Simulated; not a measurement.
KF built on the CsCl prototype at its r2SCAN geometry, run in a plane-wave code at 4 levels of theory. Spin-unpolarised throughout. Whether this structure exists isn't addressed.

The LDA input:
```yaml
crystal:
  lattice:
    - [3.1788706666, 0.0, 0.0]
    - [0.0, 3.1788706666, 0.0]
    - [0.0, 0.0, 3.1788706666]
  atoms:
    - { symbol: K, position: [0.0, 0.0, 0.0] }
    - { symbol: F, position: [0.5, 0.5, 0.5] }
kpoints:
  mp_grid: { grid: [8, 8, 8] }
  band_path:
    path:
      - [0.0, 0.0, 0.0]
      - [0.0, 0.5, 0.0]
      - [0.5, 0.5, 0.0]
      - [0.5, 0.5, 0.5]
      - [0.0, 0.5, 0.5]
    npoints: 1
hamiltonian:
  xc: lda
scf:
  occupations: { method: fixed }
  n_extra_bands: 4
output:
  forces: true
  stress: true
  eigenvalues: true
```

Main results, then, where recorded, the levels near the gap in eV from the Fermi energy (columns number the bands from 0), one row a point of the path (Γ, X, M, R, M):
```
Crystal: 2 atoms, lattice volume = 32.123 Å³
Symmetry: 48 space group operations
Space group: Pm-3m (ITA 221)
```
```
Basis set: ecut = 420 eV, 619 PW (Γ)
k-points: 35 of 512
SCF converged after 6 iterations
Free energy (F): -2292.639523 eV
Fermi energy:    2.819923 eV
--- Stress (GPa, compression-positive) ---
       -3.823137       0.000000       0.000000
        0.000000      -3.823137       0.000000
        0.000000       0.000000      -3.823137
  P = ⅓ Tr σ = -3.8231 GPa (-38.231 kbar)
```
```tsv
band_4	band_5	band_6	band_7	band_8	band_9	band_10
-9.498	-0.034	-0.034	-0.034	6.464	8.180	8.180
-9.347	-1.388	-0.194	-0.194	9.291	9.606	11.301
-9.243	-0.635	-0.635	0.000	8.482	9.011	12.042
-10.214	-1.222	-1.222	-1.222	10.630	10.630	10.630
-9.243	-0.635	-0.635	0.000	8.482	9.011	12.042
```

LDA gives an indirect gap of 6.46 eV, from M to Γ; the least direct gap is 6.50 eV at Γ.

HSE06. Against the first input these blocks differ (the band path and keys that only write files left aside):
```yaml
kpoints:
  mp_grid: { grid: [6, 6, 6] }
hamiltonian:
  xc: hse06
```

```
Basis set: ecut = 420 eV, 619 PW (Γ)
k-points: 20 of 216
Exchange kernel: α = 0.2500, screened, ω = 0.2079 Å⁻¹, Wigner–Seitz truncation, v(0) = 1044.3092 eV·Å³, q-mesh 6×6×6
hybrid outer 1: dexx = +3.327e-3 eV, tail = 5.92e-6 eV
hybrid outer 2: dexx = +1.028e-7 eV, tail = 9.51e-9 eV, Δε = 1.80e-3 eV
hybrid SCF converged: 2 outer / 10 inner (+2 warm-up)
Free energy (F): -2349.293771 eV
Fermi energy:    1.673210 eV
--- Stress (GPa, compression-positive) ---
        1.592311       0.000000       0.000000
        0.000000       1.592311       0.000000
        0.000000       0.000000       1.592311
  P = ⅓ Tr σ = 1.5923 GPa (15.923 kbar)
```
```tsv
band_4	band_5	band_6	band_7	band_8	band_9	band_10
-9.898	-0.029	-0.029	-0.029	8.918	10.656	10.656
-9.745	-1.340	-0.184	-0.184	11.818	12.142	13.873
-9.644	-0.639	-0.639	0.000	10.967	11.532	14.677
-10.604	-1.190	-1.190	-1.190	13.210	13.210	13.210
-9.644	-0.639	-0.639	0.000	10.967	11.532	14.677
```

With HSE06 the valence top lies at M and the conduction bottom at Γ, 8.92 eV higher; the smallest vertical gap, at Γ, is 8.95 eV. At this geometry HSE06 finds +1.6 GPa, compression counted positive: its own equilibrium volume is larger. (The program warns that its thresholds are loose for a hybrid's stress.)

DDH-PBE0. Against the first input these blocks differ (the band path and keys that only write files left aside):
```yaml
crystal:
  host: atoms
kpoints:
  mp_grid: { grid: [6, 6, 6] }
hamiltonian:
  xc:
    exchange: pbe
    correlation: pbe
    exx: { coeff: inverse_dielectric }
```

```
ε∞ on k-mesh 4×4×4 of a primitive cell: xx 2.1905, yy 2.1905, zz 2.1905; 3/Tr ε∞, of that cell with its empty space = 0.4565121080666425
Basis set: ecut = 420 eV, 619 PW (Γ)
k-points: 20 of 216
hybrid outer 1: dexx = +2.487e-2 eV, tail = 7.93e-5 eV
hybrid outer 2: dexx = +2.203e-6 eV, tail = 1.36e-7 eV, Δε = 6.52e-3 eV
hybrid outer 3: dexx = +6.072e-9 eV, tail = 4.29e-9 eV, Δε = 3.96e-4 eV, ΔF = 9.93e-30 eV/Å
hybrid SCF converged: 3 outer / 14 inner (+2 warm-up)
Free energy (F): -2350.579027 eV
Fermi energy:    -0.470730 eV
--- Stress (GPa, compression-positive) ---
        0.261733       0.000000       0.000000
        0.000000       0.261733       0.000000
        0.000000       0.000000       0.261733
  P = ⅓ Tr σ = 0.2617 GPa (2.617 kbar)
```
```tsv
band_4	band_5	band_6	band_7	band_8	band_9	band_10
-9.934	-0.022	-0.022	-0.022	12.124	14.020	14.020
-9.769	-1.367	-0.186	-0.186	15.287	15.518	17.203
-9.664	-0.650	-0.650	0.000	14.334	14.908	18.303
-10.668	-1.219	-1.219	-1.219	16.723	16.723	16.723
-9.664	-0.650	-0.650	0.000	14.334	14.908	18.303
```

With DDH-PBE0 the valence top lies at M and the conduction bottom at Γ, 12.12 eV higher; the smallest vertical gap, at Γ, is 12.15 eV. The mean stress, +0.3 GPa, is small, and the program warns that its thresholds are loose for a hybrid's stress.

**Question.** Another run on the same cell gave
```
Basis set: ecut = 420 eV, 619 PW (Γ)
k-points: 20 of 216
hybrid outer 1: dexx = +4.394e-3 eV, tail = 8.04e-6 eV
hybrid outer 2: dexx = +1.895e-7 eV, tail = 1.82e-8 eV, Δε = 2.23e-3 eV
hybrid SCF converged: 2 outer / 10 inner (+2 warm-up)
Free energy (F): -2349.640239 eV
Fermi energy:    1.255012 eV
--- Stress (GPa, compression-positive) ---
        1.468965       0.000000       0.000000
        0.000000       1.468965       0.000000
        0.000000       0.000000       1.468965
  P = ⅓ Tr σ = 1.4690 GPa (14.690 kbar)
```
```tsv
band_4	band_5	band_6	band_7	band_8	band_9	band_10
-9.897	-0.029	-0.029	-0.029	9.683	11.449	11.449
-9.743	-1.355	-0.188	-0.188	12.621	12.937	14.652
-9.641	-0.645	-0.645	0.000	11.751	12.324	15.481
-10.608	-1.203	-1.203	-1.203	14.011	14.011	14.011
-9.641	-0.645	-0.645	0.000	11.751	12.324	15.481
```
Which level of theory and mesh gave it?

**Answer.** It is PBE0, judged by the exchange loop and the size of the gap (a near hybrid could fit too), on 6×6×6; the blocks that differ from the first input, but for the band path:
```yaml
kpoints:
  mp_grid: { grid: [6, 6, 6] }
hamiltonian:
  xc: pbe0
```
PBE0 gives an indirect gap of 9.68 eV, from M to Γ; the least direct gap is 9.71 eV at Γ. At this geometry PBE0 finds +1.5 GPa, compression counted positive: its own equilibrium volume is larger. (The program warns that its thresholds are loose for a hybrid's stress.)

Small level splittings and stresses of the hybrids carry the error of their coarser meshes.

Totals of different functionals can't be compared.

The meshes of the hybrids are coarse, so their gaps aren't converged to the digits shown.

Timing: 8 timed runs behind this (inputs of 2 atoms) needed 0.78 to 37 s of wall time each (median 6.3 s), on 2 threads of Arm Neoverse V1. Of these: LDA single point, 0.78 s; PBE band structure, 1.1 s; r2SCAN relaxation, 6.2 s; PBE relaxation, 6.3 s; PBE0 single point, 33 s; HSE06 single point, 33 s. Launch command: `dft run input.yaml --threads 2 --pin off --max-ram 2211MiB --backend cpu --events-out ev --progress --plain --runs-dir out`. Each time covers all that its run computed. The machines were shared, and the program was a development build.
